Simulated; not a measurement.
**What a change of settings does: CdAu**

First run: DFT, PBE, PAW with the program's default frozen-core files, scalar-relativistic.

Command: `dft run input.yaml --threads 1 --pin off --max-ram 2048MiB --backend cpu --events-out ev --progress --plain --runs-dir out` It took 6 s on 1 thread of Arm Neoverse V1, on a shared host, peak memory 0.41 GiB.

```yaml
crystal:
  lattice:
    - [3.3886227716, 0.0, 0.0]
    - [0.0, 3.3886227716, 0.0]
    - [0.0, 0.0, 3.3886227716]
  atoms:
    - { symbol: Cd, position: [0.5, 0.5, 0.5] }
    - { symbol: Au, position: [0.0, 0.0, 0.0] }
kpoints:
  mp_grid: { grid: [12, 12, 12] }
scf:
  occupations: { method: fermi_dirac, width: 0.05 }
hamiltonian:
  xc: pbe
  pseudopotentials: { kind: paw }
output:
  forces: true
  stress: true
  eigenvalues: true
  efg: { contact_densities: true }
  populations: true
```

The cell comes from a relaxation on PAW files under the same functional, begun from a database entry that needn't be the ground state.

It converges in 6 SCF iterations at a pressure of -0.05 GPa, cutoff 420 eV.

The input is then changed:

```diff
   occupations: { method: fermi_dirac, width: 0.05 }
+  eigensolver: { kind: davidson }
+  mixing: { algorithm: msr1, beta: 0.05 }
 hamiltonian:
```

Task: What does the second run give?

Result: It converges in 6 SCF iterations at a pressure of -0.05 GPa, cutoff 420 eV, free energy 0.0 meV/atom against the first run's.
